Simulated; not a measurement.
**Course of a relaxation: CdO**

Recipe of this trial structure of CdO: 4-connected net, two elements alternating (P6_3mc, No. 186). Lengths were set from tabulated atomic sizes, so they are only a guess.

```
Cd O
1.0
     3.22651    0.00000    0.00000
    -1.61326    2.79424    0.00000
     0.00000    0.00000   10.56446
Cd O
4 4
Direct
  0.66667 0.33333 0.84402
  0.33333 0.66667 0.34402
  0.00000 0.00000 0.59407
  0.00000 0.00000 0.09407
  0.66667 0.33333 0.65598
  0.33333 0.66667 0.15598
  0.00000 0.00000 0.40593
  0.00000 0.00000 0.90593
```

Theory: DFT PBE, scalar-relativistic, plane waves, PAW. Cutoff 420 eV, Gaussian smearing, Γ-centred meshes. Cell and atoms relax first on a coarse mesh and then on a finer one. In between, the cell is made exact in the group found at 0.06 Å. In metals the finer mesh still leaves noise of several meV/atom or more. The steps can't lower the symmetry of their start. No spin polarisation in the relaxation; trial moments died out in a coarse test.

Steps on the 6×6×2 mesh (8 atoms, 9 steps). The free energy counts from the last step; the plane-wave basis is renewed at times, which shifts energy and pressure.

```
step  ΔF (meV/atom)  V (Å³/atom)  P (GPa)  largest force component (eV/Å)
   1          828.4        11.91    73.52                           0.224
   2          271.4        13.72    30.36                           0.081
   3           88.7        15.36     7.94                           0.012
   4           71.6        16.04     1.13                           0.014
   5           71.5        16.16     0.04                           0.008
   6           10.9        16.16     4.74                           0.008
   7            2.6        16.69     1.27                           0.001
   8            2.5        16.92    -0.02                           0.001
   9            0.0        16.92     0.01                           0.001
```

The relaxed structure, after a last relaxation on the converged mesh:

```
Cd O
1.0
     3.64597    0.00000    0.00000
    -1.82299    3.15750    0.00000
     0.00000    0.00000   11.75587
Cd O
4 4
Direct
  0.66667 0.33333 0.84467
  0.33333 0.66667 0.34467
  0.00000 0.00000 0.59494
  0.00000 0.00000 0.09494
  0.66667 0.33333 0.65542
  0.33333 0.66667 0.15542
  0.00000 0.00000 0.40497
  0.00000 0.00000 0.90497
```

The symmetry stays P6_3mc (No. 186). The volume per atom grows by 42.1 %, from 11.9 to 16.9 Å³. The shortest distance goes from 1.97 Å (Cd–O) to 2.22 Å (Cd–O). The energy falls by about 0.83 eV/atom (the start's value is from the coarse mesh). Around Cd on its first site lie 4 O at 2.22 Å; Cd on its second site is surrounded by 4 O at 2.22–2.23 Å; around O on its first site lie 4 Cd at 2.22 Å; 1 more site not described.

For CdO, the volume per atom is 16.92 Å³ and the density is 6.30 g/cm³. The energy over the elements is −1.00 eV/atom and the gap on the 12×12×4 mesh of the 8-atom cell is 0 eV (the bands meet within 0.015 eV).

The zero of energy is the elements' standard structures at the same level (O₂ as a molecule); no fitted shifts are applied.

The last run used Gaussian smearing of 0.10 eV. The zero gap may come from the functional, which often closes small gaps. A later test with randomly moved atoms came back to the same energy, though modes that don't fit the test's cell weren't probed. In all, the 3 runs took 83 s on 1 thread of Intel(R) Xeon(R) 6975P-C (Granite Rapids) (shared host).
